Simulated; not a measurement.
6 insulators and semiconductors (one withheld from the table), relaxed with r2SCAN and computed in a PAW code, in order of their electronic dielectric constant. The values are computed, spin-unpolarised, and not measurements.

```json
{"solid": "LiF (rocksalt)", "mean ε∞, r2SCAN": "2.0", "gap, r2SCAN (eV)": "10.33", "gap, HSE06 (eV)": "11.67", "gap, PBE0 (eV)": "12.43", "PBE0 − HSE06 (eV)": "+0.76"}
{"solid": "CaF2 (fluorite)", "mean ε∞, r2SCAN": "2.2", "gap, r2SCAN (eV)": "8.03", "gap, HSE06 (eV)": "9.45", "gap, PBE0 (eV)": "10.21", "PBE0 − HSE06 (eV)": "+0.76"}
{"solid": "Rb2Te (antifluorite)", "mean ε∞, r2SCAN": "3.2", "gap, r2SCAN (eV)": "2.29", "gap, HSE06 (eV)": "2.66", "gap, PBE0 (eV)": "3.33", "PBE0 − HSE06 (eV)": "+0.67"}
{"solid": "Li2Se (antifluorite)", "mean ε∞, r2SCAN": "4.0", "gap, r2SCAN (eV)": "3.48", "gap, HSE06 (eV)": "3.82", "gap, PBE0 (eV)": "4.48", "PBE0 − HSE06 (eV)": "+0.66"}
{"solid": "ZnS (wurtzite)", "mean ε∞, r2SCAN": "5.4", "gap, r2SCAN (eV)": "2.78", "gap, HSE06 (eV)": "3.44", "gap, PBE0 (eV)": "4.11", "PBE0 − HSE06 (eV)": "+0.67"}
```

Q: MgO (rocksalt) has a = 4.204 Å and an r2SCAN gap of 5.68 eV. Estimate its row.

A:
```csv
solid,"mean ε∞, r2SCAN","gap, r2SCAN (eV)","gap, HSE06 (eV)","gap, PBE0 (eV)",PBE0 − HSE06 (eV)
MgO (rocksalt),3.0,5.68,6.54,7.28,+0.74
```

HSE06 opens the r2SCAN gap by 0.34 to 1.42 eV; the correlation with 1/ε∞ is 0.83, and six solids can't settle a trend.

No spin-orbit coupling is included; it can move band edges with weight on the heavy atoms by tenths of an eV.

The meshes of the hybrids are coarse, so their gaps aren't converged to the digits shown.

Cost: 44 timed runs behind this (inputs of 2 to 4 atoms) needed 0.45 s to 3.2 min of wall time each (median 9.3 s), on 2 to 4 threads of various Arm Neoverse processors. Of these: PBE band structure (6 runs), 0.45 to 9.3 s each; PBE relaxation (6 runs), 2 to 36 s each; r2SCAN relaxation (6 runs), 2.2 to 45 s each; HSE06 single point (6 runs), 9.3 s to 2.1 min each. The times give a sense of scale, and aren't a controlled comparison. The hosts were shared, and the program was a development build.
